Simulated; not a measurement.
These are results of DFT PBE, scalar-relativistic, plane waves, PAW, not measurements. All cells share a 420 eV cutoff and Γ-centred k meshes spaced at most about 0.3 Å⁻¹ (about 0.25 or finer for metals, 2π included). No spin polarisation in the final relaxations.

These are static total energies at zero pressure.

Two forms of Al4Ni3Pd were relaxed alike.

A.

```yaml
crystal:
  lattice:
    - [2.92566, 0.00000, 0.00000]
    - [0.00000, 2.92566, 0.00000]
    - [0.00000, 0.00000, 11.89746]
  atoms:
    - { symbol: Al, position: [0.00000, 0.00000, 0.87990] }
    - { symbol: Al, position: [0.00000, 0.00000, 0.12010] }
    - { symbol: Al, position: [0.00000, 0.00000, 0.35977] }
    - { symbol: Al, position: [0.00000, 0.00000, 0.64023] }
    - { symbol: Ni, position: [0.50000, 0.50000, 0.00000] }
    - { symbol: Ni, position: [0.50000, 0.50000, 0.23974] }
    - { symbol: Ni, position: [0.50000, 0.50000, 0.76026] }
    - { symbol: Pd, position: [0.50000, 0.50000, 0.50000] }
```

B.

```yaml
crystal:
  lattice:
    - [4.14396, 0.00000, 0.00000]
    - [0.00000, 4.14396, 0.00000]
    - [0.00000, 0.00000, 5.94591]
  atoms:
    - { symbol: Al, position: [0.50000, 0.00000, 0.73919] }
    - { symbol: Al, position: [0.50000, 0.00000, 0.26081] }
    - { symbol: Al, position: [0.00000, 0.50000, 0.73919] }
    - { symbol: Al, position: [0.00000, 0.50000, 0.26081] }
    - { symbol: Ni, position: [0.00000, 0.00000, 0.50000] }
    - { symbol: Ni, position: [0.00000, 0.00000, 0.00000] }
    - { symbol: Ni, position: [0.50000, 0.50000, 0.50000] }
    - { symbol: Pd, position: [0.50000, 0.50000, 0.00000] }
```

**Question.** Which is lower in energy, and by how much?

**Answer.** A is lower, by 15 meV/atom. A has space group P4/mmm (No. 123), 12.7 Å³/atom and no gap on its mesh; B has space group P4/mmm (No. 123), 12.8 Å³/atom and no gap. Counting all near atoms (those within 1.25 times the shortest distance at each site; a plus sign parts nearer from farther groups; a slash parts the counts of unlike sites), A has Al 13/8+6, Ni 8+6, Pd 8+6 and B has Al 14, Ni 8+6, Pd 8+6. In A, Al on its first site is surrounded by 8 Ni at 2.51 Å and 6 Al at 2.85–2.93 Å; Ni on a site of symmetry 4/mmm is surrounded by 8 Al at 2.51 Å and 6 Ni at 2.85–2.93 Å; Pd is surrounded by 8 Al at 2.66 Å, 4 Pd at 2.93 Å and 2 Ni at 3.10 Å; 2 more sites not described. In B, Al is surrounded by 6 Ni at 2.51–2.59 Å, 2 Pd at 2.59 Å, 5 Al at 2.84–2.93 Å and 1 Al at 3.10 Å; Ni on its first site is surrounded by 8 Al at 2.51 Å and 6 Ni at 2.93–2.97 Å; Pd is surrounded by 8 Al at 2.59 Å and 6 Ni at 2.93–2.97 Å; 2 more sites not described. Both come from invented guesses.

The k mesh leaves some 4 meV/atom of noise in the energy of each metallic cell. Trial moments died out on the coarse mesh in P4/mmm; another magnetic start might hold. Cells relaxed within their symmetry can be saddle points.

Both cells are orderings of Ni and Pd on one sublattice of a CsCl-type aluminide, and gathering Pd into its own layers is favoured by 15 meV/atom. Each transition-metal atom keeps 8 Al neighbours either way, so the strong Al-metal p-d bonding is largely common to both, and the difference probably comes from how each ordering accommodates the larger Pd atom. In A the Al planes move away from the pure Pd layer, giving Pd-Al contacts of 2.66 Å while the Ni-Al contacts stay at 2.51 Å. In B, Pd shares its layer with Ni, and the adjacent Al planes must serve both: Pd-Al shrinks to 2.59 Å and the Ni-Al contacts of that layer stretch to the same length. This suggests relief of size mismatch, although a chemical preference for like neighbours within the layer would act in the same direction. The comparison doesn't show whether layered A would resist separation into NiAl and PdAl, or disordering of Ni and Pd at finite temperature.

Wall-clock times with 8 atoms in the input, where recorded: PBE single point (2 runs), 33 to 61 s each; PBE cell relaxation (2 runs), 2.2 to 2.6 min each. They ran on one thread of Arm Neoverse V2. Launch command: `dft run input.yaml --threads 1 --pin off --max-ram 2560MiB --backend cpu --events-out ev --progress --plain --runs-dir out`. Each time covers all that its run computed. The hosts were shared, so the times are rough. The program was a development build.
